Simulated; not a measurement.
# Computed properties of LaBi

```
La Bi
1.0
     0.00000    3.32976    3.32976
     3.32976    0.00000    3.32976
     3.32976    3.32976    0.00000
La Bi
1 1
Cartesian
  0.0000 0.0000 0.0000
  3.3298 3.3298 3.3298
```

Atom numbers follow the list: La1, Bi2.

The structure comes from a relaxation in the same program, started in the rocksalt type, and has space group Fm-3m. Whether it is a known phase or the ground state wasn't checked.

No spin–orbit coupling, which matters for the heavy atoms here.

Methods: DFT, PBE, all-electron LAPW, scalar-relativistic; DFT, PBE, PAW with the program's default frozen-core files, scalar-relativistic.

For LAPW: a Γ-centred 11×11×11 k mesh, Fermi–Dirac smearing of 0.05 eV, basis error target 1 meV/atom, no spin polarisation. PAW takes a cutoff of 420 eV at this cell. The runs share mesh, smearing and spin set-up. Values come from LAPW unless marked.

```
Löwdin charges (with 0.03 e of the cell spilling out of the atomic basis, so their sizes and signs hang on that basis) : La1 0.42, Bi2 -0.40 e
Band gap                                                                                                               : none at this level of theory (metallic, semimetallic, or a small gap that the functional closes)
Volume per atom                                                                                                        : 36.92 Å³
Pressure at this cell                                                                                                  : 0.04 GPa
```

Problem. Give the computed value. Density of states at the Fermi level (0.2 eV bin).

Solution. 0.17 states/eV per cell.

Problem. Predict this quantity. Bader charges (from the PAW run).

Solution. La1 +1.44, Bi2 -1.44 e.

Of two timed runs behind this (inputs of 2 atoms), the shorter took 12 s of wall time and the longer 16 s, on one thread of Intel Xeon 6975P-C (Granite Rapids). Launch command: `dft run input.yaml --threads 1 --pin off --max-ram 2048MiB --backend cpu --events-out ev --progress --plain --runs-dir out`. The hosts were shared, so the times are rough. The program was a development build.
